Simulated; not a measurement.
Computed with DFT PBE+D3(BJ), scalar-relativistic, plane waves, PAW. Settings: cutoff 420 eV, Γ-centred meshes spaced at most about 0.3 Å⁻¹, and about 0.25 Å⁻¹ or finer for metals (2π included), Gaussian smearing. No spin polarisation.

These are static total energies at zero pressure.

Two forms of Rb2As were relaxed alike.

A.

Space group I4/mmm (No. 139). a = 4.437 Å, b = 4.437 Å, c = 11.175 Å, α = 90.00°, β = 90.00°, γ = 90.00°
```csv
atom,site,symmetry,x,y,z
Rb,4e,4mm,0.0000,0.0000,0.3475
As,2a,4/mmm,0.0000,0.0000,0.0000
```

B.

Space group P4/mmm (No. 123). a = 4.119 Å, b = 4.119 Å, c = 8.119 Å, α = 90.00°, β = 90.00°, γ = 90.00°
```tsv
atom	site	symmetry	x	y	z
Rb	2h	4mm	0.5000	0.5000	0.7682
As	1a	4/mmm	0.0000	0.0000	0.0000
```

Question: Which form is favoured at zero pressure, and by what margin per atom?

Answer: A is lower, by 69 meV/atom. A has the MoSi2 (C11b) type, space group I4/mmm (No. 139), 36.7 Å³/atom and no gap on its mesh; B has space group P4/mmm (No. 123), 45.9 Å³/atom and no gap. Counting As atoms around Rb (those within 1.25 times the shortest such distance or 1.15 times the sum of covalent radii), A has Rb 5 and B has Rb 4. The denser one is the lower, and pressure would at first widen the difference. In A, Rb is surrounded by 1 Rb at 3.41 Å, 4 As at 3.57 Å, 4 Rb at 3.82 Å, 1 As at 3.88 Å and 4 Rb at 4.44 Å; around As lie 8 Rb at 3.57 Å, 2 Rb at 3.88 Å and 4 As at 4.44 Å. In B, Rb is surrounded by 4 As at 3.47 Å, 1 Rb at 3.76 Å, 4 Rb at 4.12 Å and 1 Rb at 4.36 Å; As has 8 Rb at 3.47 Å and 4 As at 4.12 Å. Both come from invented guesses.

In I4/mmm, P4/mmm an odd number of electrons in the primitive cell allows no gap without spin; a larger cell or a magnetic state could open one. Cells relaxed within their symmetry can be saddle points.
